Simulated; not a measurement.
## What moves the pressure of FeP?

```yaml
crystal:
  lattice:
    - [0.00000, 2.34567, 2.34567]
    - [2.34567, 0.00000, 2.34567]
    - [2.34567, 2.34567, 0.00000]
  atoms:
    - { symbol: Fe, position: [0.00000, 0.00000, 0.00000] }
    - { symbol: P, position: [0.50000, 0.50000, 0.50000] }
```

Atom numbers follow the list: Fe1, P2.

The structure comes from a relaxation in the same program, started in the rocksalt type, and has space group Fm-3m. Whether it is a known phase or the ground state wasn't checked.

Other magnetic orders may lie lower; this is the state that the run reached.

The calculation used DFT, PBE, all-electron LAPW, scalar-relativistic.

The runs use a Γ-centred 13×13×13 k mesh, Fermi–Dirac smearing of 0.05 eV, basis error target 1 meV/atom, spin-polarised from start moments Fe1 3 μB.

In this reference run the pressure is 0.1 GPa (positive in compression). Each change below is made alone, on the same k mesh, with fractional coordinates held unless an atom is moved; x, y and z are the Cartesian axes.

(1) Order the changes by the shift of the pressure, most negative first.
A. volume scaled by 1.025
B. volume scaled by 0.975
C. atom 2 (P) moved by (0.0000, 0.0000, 0.2000) Å
D. equal xy, yz and zx engineering shear strains of +3 %

Results:

(1) A (-1.9 GPa), D (-0.4 GPa), C (+0.2 GPa), B (+3.4 GPa).

Time and hardware: 5 timed runs behind this (inputs of 2 atoms) took 34 s to 2.4 min of wall time each (median 46 s), on one thread (processor not recorded). The program was a development build.
